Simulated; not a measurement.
# LiNbO2: Quadrupolar parameters

The cell is a measured structure from the Crystallography Open Database (COD) whose atoms were relaxed with PBE, the cell held.

```xyz
8
Lattice="2.9210 0.0000 0.0000 -1.4605 2.5297 0.0000 0.0000 0.0000 10.4590" Properties=species:S:1:pos:R:3 pbc="T T T"
Li    0.0000    0.0000    0.0000
Li    0.0000    0.0000    5.2295
Nb    0.0000    1.6864    7.8442
Nb    1.4605    0.8432    2.6147
O     0.0000    1.6864    1.2895
O     1.4605    0.8432    6.5190
O     0.0000    1.6864    3.9400
O     1.4605    0.8432    9.1695
```

Atoms are numbered from 1 in the order listed; like atoms form one site, named after its first atom.

Computed with an electronic-structure code: DFT, PBEsol, plane waves and PAW, scalar-relativistic, collinear spin, 420 eV cutoff, Γ-centred 12×12×3 k-points, Fermi–Dirac smearing 0.02 eV. Start moments as typed (μB): 2 on each Nb, none on the rest.

Conventions: |V_zz| ≥ |V_yy| ≥ |V_xx|, η = (V_xx − V_yy)/V_zz, C_Q = eQV_zz/h. Directions are in the Cartesian axes of the cell vectors above, for the atom listed; none is given where the gradient is under 0.02 or η is above 0.95.

```
site  first atom                     first shell  V_zz (10²¹ V/m²)     η  direction of V_zz (x, y, z)
  Li           1                   6 O at 2.12 Å             0.022  0.00               0.00 0.00 1.00
  Nb           3                   6 O at 2.14 Å              4.33  0.00               0.00 0.00 1.00
   O           5  3 Li at 2.12 Å, 3 Nb at 2.14 Å             -1.83  0.00               0.00 0.00 1.00
```

An axis of threefold or higher order runs through Li, Nb and O, so V_zz lies along it and η is zero.

At this cell the PBEsol pressure is -6 GPa, so with PBEsol the cell would shrink if it were relaxed. The largest force is 0.3 eV/Å, so the atoms aren't at the calculated equilibrium and relaxing them would move these values. Without spin–orbit coupling (the program notes it for Nb) the gradients can shift by some per cent, and by up to a factor of two, as the program warns. The start moments die out, and the run ends without spin.

The run took 12 s of wall time (12 s of CPU time) and 0.59 GiB at its peak, on 1 thread of Intel Xeon Platinum 8488C (Sapphire Rapids) (x86_64; 16 cores open to the job, memory cap 3.0 GiB, no GPU), a shared host with a load of 0.3 a core.
